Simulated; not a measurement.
# InP under strain — 115In NMR of the central transition

Cell: a COD entry, relaxed with PBE at fixed cell and then changed (z stretched by 1 %, ions relaxed).

```
CELL_PARAMETERS angstrom
0.00000 2.93435 2.96369
2.93435 0.00000 2.96369
2.93435 2.93435 0.00000
ATOMIC_POSITIONS crystal
In 0.00000 0.00000 0.00000
P 0.25000 0.25000 0.25000
```

Sites (sets of like atoms) are named by element and the number of their first atom in this list.

Method: Kohn–Sham DFT, PBE, plane waves and PAW, scalar-relativistic, 420 eV cutoff, Γ-centred 13×13×13 k-points, Fermi–Dirac smearing 0.02 eV.

115In has I = 9/2 and Q = 772.0 mb (Pyykkö 2018); at 18.8 T its Larmor frequency is ν₀ = 176.5 MHz (from the bare nuclear moment; shielding lowers the observed one by a per cent or two). Only the quadrupole interaction is simulated: positions count from each site's isotropic chemical shift, and J coupling is left out, as are shift anisotropy and dipolar coupling, which fast spinning averages.

(1) What does the 115In spectrum (fast magic-angle spinning) show for each site?

Answers

(1) 

```json
{"site": "In", "first shell": "4 P at 2.55 Å", "C_Q (MHz)": "-7.27", "η": "0.00", "P_Q (MHz)": "7.27", "δ_QIS (ppm)": "-2.36", "breadth (kHz)": "0.891"}
```

δ_QIS = −(ν_Q²/30ν₀²)[I(I+1) − 3/4](1 + η²/3) × 10⁶ ppm with ν_Q = 3|C_Q|/[2I(2I−1)]; it falls as 1/B₀² in ppm, and the breadth as 1/B₀ in kHz.

An axis of threefold or higher order runs through In, so V_zz lies along it and η is zero.

Without spin–orbit coupling (the program notes it for In) the gradients can shift by some per cent, and by up to a factor of two, as the program warns.

The relaxation (1 step) took 15 s of wall time (13 s of CPU time) and 0.57 GiB at its peak, on 1 thread of Intel Xeon Platinum 8488C (Sapphire Rapids) (x86_64; 16 cores open to the job, memory cap 3.0 GiB, no GPU), a shared host with a load of 0.4 a core.
